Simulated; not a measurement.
MgTe built on the zincblende prototype, relaxed with r2SCAN: space group F-43m (No. 216), cubic; a = 6.466 Å in the conventional setting, 33.80 Å³ an atom. Mg has 4 Te at 2.80 Å; Te has 4 Mg at 2.80 Å. The cell was then strained (x, y and z are the cube axes), with the atoms relaxed again; stress is positive in compression. Note: simulated data, non-magnetic, for a generated structure that need not be the stable one.

- Uniaxial +1.13 % along x, other directions held: r2SCAN's stress changes by -0.54 GPa along the strain and -0.35 GPa across it.
- Isotropic +2.0 % on every length: the pressure changes by -1.97 GPa, and the HSE06 gap (Γ) goes from 3.267 to 2.987 eV.
- Epitaxial strain of -0.71 % in the (001) plane: the free normal strain is +0.91 % and the in-plane stress changes by +0.28 GPa.
- In that film r2SCAN's threefold valence top at Γ splits as 2+1 from the top, by 0.048 eV.
- Uniaxial strain of -1.56 % along [111], atoms relaxed: the xy stress changes by +0.198 GPa.

Question: Estimate C₁₁, C₁₂ and the bulk modulus from the uniaxial step.

Answer: With compression positive, C₁₁ ≈ −Δσ∥/ε = (+0.54)/(+0.0113) = 48 GPa and C₁₂ ≈ (+0.35)/(+0.0113) = 31 GPa; B = (C₁₁ + 2C₁₂)/3 = 37 GPa. A one-sided step carries third-order terms: it reads low by some per cent.

Question: What bulk modulus does the isotropic step give?

Answer: Δ ln V = 3 ln(1.0200) = +0.0594, so B ≈ −ΔP/Δ ln V = 33 GPa, against 37 GPa from C₁₁ and C₁₂; one-sided steps of finite size carry third-order terms.

Question: Give the volume deformation potential of that gap and its pressure coefficient.

Answer: a_V = ΔE_g/Δ ln V = (-0.280)/(+0.0594) = -4.71 eV; dE_g/dP = −a_V/B = +142 meV/GPa, with HSE06's gap and r2SCAN's modulus.

Question: What do the film's normal strain and stress say about the elastic constants?

Answer: ε⊥/ε∥ = (+0.0091)/(-0.0071) = -1.28, which linear elasticity sets to −2C₁₂/C₁₁ = -1.30 from the uniaxial step. The biaxial modulus is M = −Δσ/ε∥ = 39 GPa (C₁₁ + C₁₂ − 2C₁₂²/C₁₁ = 39 GPa).

Question: How much elastic energy does the film store, with 33.80 Å³ an atom?

Answer: u = M ε∥² = −Δσ ε∥ = -0.28 × (-0.0071) = 0.0020 GPa, and 1 GPa Å³ is 6.2415 meV: 0.42 meV an atom. The total energies of the two runs differ by 0.40 meV an atom.

Question: Extract the shear deformation potential b.

Answer: Without spin-orbit coupling the splitting is 3|b| |ε_zz − ε_xx| = 3|b| × 0.0162, so |b| = 0.048/0.0486 = 0.99 eV.

Question: Estimate C₄₄.

Answer: A strain ε along [111] has ε_xy = ε/3 = -0.00520, an engineering shear of 2ε/3, so C₄₄ ≈ −Δσ_xy/(2ε/3) = 19 GPa, atoms relaxed.

No spin-orbit coupling is included; it can move band edges with weight on the heavy atoms by tenths of an eV.

Wall-clock times with 2 atoms in the input: r2SCAN single point (5 runs), 4.9 to 6.4 s each on 2 to 4 threads; HSE06 single point (2 runs), 54 to 65 s each on 2 threads. They ran on Arm Neoverse V2 (where recorded). Launch command of the longest: `dft run input.yaml --threads 2 --pin off --max-ram 2211MiB --backend cpu --events-out ev --progress --plain --runs-dir out`. Each time covers all that its run computed. Some hosts were shared with other jobs. The program was a development build.
